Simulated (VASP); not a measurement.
Crystal: MnSe2.

```
CELL_PARAMETERS angstrom
1.84394 1.06460 5.57491
-1.84394 1.06460 5.57491
0.00000 -2.12919 5.57491
ATOMIC_POSITIONS crystal
Mn 0.00000 0.00000 0.00000
Se 0.25200 0.25200 0.25200
Se 0.74800 0.74800 0.74800
```

The cell was built by a generator and needn't be a form met in nature.

Base run:

| Item | Value |
| --- | --- |
| Program | VASP 6.6.1 |
| Functional | PBE |
| Potentials or basis | VASP PAW PBE potentials, release 64 (Mn_pv, Se) |
| Cutoff | 520 eV |
| k mesh | 6 × 6 × 6 |
| Occupations | gaussian, width 0.05 eV |
| Spin | collinear spin, ferromagnetic start |
| Starting moments | [4.0, 0.0, 0.0] μB |
| Fixed moment | 2 μB |
| Hubbard terms | Mn d U = 5 eV |

Its results: pressure 0.9 GPa; net moment 2.00 μB per cell; site moments Mn +3.46; Se -0.52 μB; largest force 0.013 eV/Å.

The run is repeated on the same cell with these changes: fixed moment from 2 μB to none. What comes out?

Pressure 4.9 GPa; net moment 3.17 μB per cell; site moments Mn +4.09; Se -0.38 μB; largest force 0.570 eV/Å.

Caveats: a cell with one magnetic atom can't hold antiferromagnetic order, which such compounds often take; the moment is held away from its start (some runs); the total moment is fixed, so each spin has its own Fermi level (some runs).

Of two timed runs behind this (PBE+U single point; inputs of 3 atoms), the shorter needed 2.4 min of wall time and the longer 2.5 min, on one MPI rank of AMD EPYC 9R45 (Zen 5). Launch command: `mpirun -np 1 vasp_std > vasp.out`. The hosts were shared, so the times are rough.
